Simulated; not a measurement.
**Structure relaxation of Sr3O2**

Level of theory: DFT PBE, scalar-relativistic, plane waves, PAW. Cutoff 420 eV, Γ-centred k mesh, Gaussian smearing, no spin polarisation in the final step.

The start puts Sr3O2 on the sites of a reported Mg3P2 cell (Pn-3m, No. 224), with O in place of P, Sr in place of Mg, at a guessed volume.

```
Sr O
1.0
     6.37385    0.00000    0.00000
     0.00000    6.37385    0.00000
     0.00000    0.00000    6.37385
Sr O
6 4
Direct
  0.00000 0.50000 0.50000
  0.00000 0.50000 0.00000
  0.50000 0.00000 0.50000
  0.00000 0.00000 0.50000
  0.50000 0.00000 0.00000
  0.50000 0.50000 0.00000
  0.25000 0.25000 0.25000
  0.25000 0.75000 0.75000
  0.75000 0.75000 0.25000
  0.75000 0.25000 0.75000
```

Cell and atoms relax at zero pressure; the relaxation can't lower the symmetry of the start.

Energies over the elements count from the elements' standard structures at the same level (O₂ as a molecule), with no empirical corrections.

Question: What does it relax into?

Answer: It keeps Pn-3m (No. 224). Conventional cell: a = 6.174 Å. Sr has 4 O at 2.67 Å and 4 Sr at 3.09 Å; O is coordinated by 6 Sr at 2.67 Å.

Space group Pn-3m:1 (No. 224). a = 6.174 Å, b = 6.174 Å, c = 6.174 Å, α = 90.00°, β = 90.00°, γ = 90.00°
| atom | site | symmetry | x | y | z |
| --- | --- | --- | --- | --- | --- |
| Sr | 6d | -42.m | 0.0000 | 0.5000 | 0.5000 |
| O | 4b | .-3m | 0.2500 | 0.2500 | 0.2500 |

Question: What are its volume, energy, density and gap?

Answer: The volume per atom is 23.54 Å³. The density is 4.16 g/cm³, the energy over the elements is -1.34 eV/atom and the gap on the 6×6×6 mesh is 0 eV (a metal).

The final run used a 6×6×6 mesh on its 10-atom cell and 0.10 eV smearing. The k mesh leaves about 4 meV/atom of noise in metals. Symmetry constrained the relaxation, so the result can be a saddle point.

Cost: 3 runs of about 2.4 core-minutes in all, on Arm Neoverse V2 (shared hosts).